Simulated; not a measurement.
# Ti2O (H1 sheet): how the settings move a single-point run

Question: which choices in the input matter for Ti2O (H1 sheet)?

Method: reference: DFT, PBEsol, PAW with the program's default frozen-core files, scalar-relativistic.

1 further run of the same task is left out (it didn't finish).

### 1 The system as given

Symmetry: P-6m2, No. 187, hexagonal system. The conventional cell has a = 2.627 Å, b = 2.627 Å, c = 18.802 Å, α = 90.00°, β = 90.00°, γ = 120.00°. Around O (site symmetry -6m2) lie 6 Ti at 2.06 Å. Around Ti (site symmetry 3m) lie 3 O at 2.06 Å.

As a file:

```
O Ti
1.0
     2.62652    0.00000    0.00000
    -1.31326    2.27463    0.00000
     0.00000    0.00000   18.80220
O Ti
1 2
Direct
  0.00000 0.00000 0.50000
  0.33333 0.66667 0.57452
  0.33333 0.66667 0.42548
```

### 2 The reference run

Input file input.yaml:

```yaml
crystal:
  lattice:
    - [2.6265219885, 0.0, 0.0]
    - [-1.3132609942, 2.2746347656, 0.0]
    - [0.0, 0.0, 18.8022]
  atoms:
    - { symbol: O, position: [0.0, 0.0, 0.5] }
    - { symbol: Ti, position: [0.3333333333, 0.6666666667, 0.5745173498] }
    - { symbol: Ti, position: [0.3333333333, 0.6666666667, 0.4254826502] }
kpoints:
  mp_grid: { grid: [15, 15, 1] }
  band_path:
    path:
      - [0.0, 0.0, 0.0]
      - [0.5, 0.0, 0.0]
      - [0.3333333333, 0.3333333333, 0.0]
      - [0.0, 0.0, 0.0]
      - [0.0, 0.0, 0.5]
      - [0.5, 0.0, 0.5]
      - [0.3333333333, 0.3333333333, 0.5]
      - [0.0, 0.0, 0.5]
      - [0.5, 0.0, 0.5]
    npoints: 8
scf:
  occupations: { method: fermi_dirac, width: 0.02 }
hamiltonian:
  xc: pbesol
  pseudopotentials: { kind: paw }
output:
  forces: true
  stress: true
  eigenvalues: true
efield:
  axis: 3
  amplitude: 0
  dipole_correction: true
```

On the command line:

```console
$ dft run input.yaml --threads 2 --pin off --max-ram 4096MiB --backend cpu --events-out ev --progress --plain --runs-dir out
```

### 3 Changing settings: n_extra_bands 8

input.yaml: that of step 2 with these lines changed.

```diff
@@ -25,2 +25,3 @@
   occupations: { method: fermi_dirac, width: 0.02 }
+  n_extra_bands: 8
 hamiltonian:
@@ -32,2 +33,6 @@
   eigenvalues: true
+  write_density: true
+  write_potential: true
+  elf: true
+  volumetric_format: npy
 efield:
```

**Question.** What will these runs give? Wanted: for each run, ending; energy change; gap; force.

As calculated:

```
               run     ending  energy change  gap (eV)  force (eV/Å)  cycles   time
         reference  converged              0      0.00          0.60       8  6.9 s
1: n_extra_bands 8  converged   0.0 meV/atom      0.00          0.60       8  8.5 s
```

Times don't compare one to one where runs were asked for different outputs or read a saved state (see the inputs); cycles may leave out searches for a lower state.

Residual by cycle in the longest SCF loop of each run; runs are numbered as in the table. The quantity is the density residual dr2, in eV.

```
cycle  reference    run 1
    1     0.0893   0.0882
    2     0.0552   0.0519
    3    0.00298  0.00285
    4    0.00102  0.00118
    5     1.1e-4   1.1e-4
    6     1.3e-5   1.5e-5
    7     1.1e-6   1.0e-6
    8     5.7e-8   5.0e-8
```

Energy and cycle count are those of the reference, so the change (band count) left the result and the number of cycles as they were. The reference has no spin polarisation; with Ti present, a magnetic state may lie lower.

Of two timed runs behind this (inputs of 3 atoms), the shorter took 6.9 s of wall time and the longer 8.5 s, on 2 threads of Arm Neoverse V1. The hosts were shared with other jobs. The program was a development build.
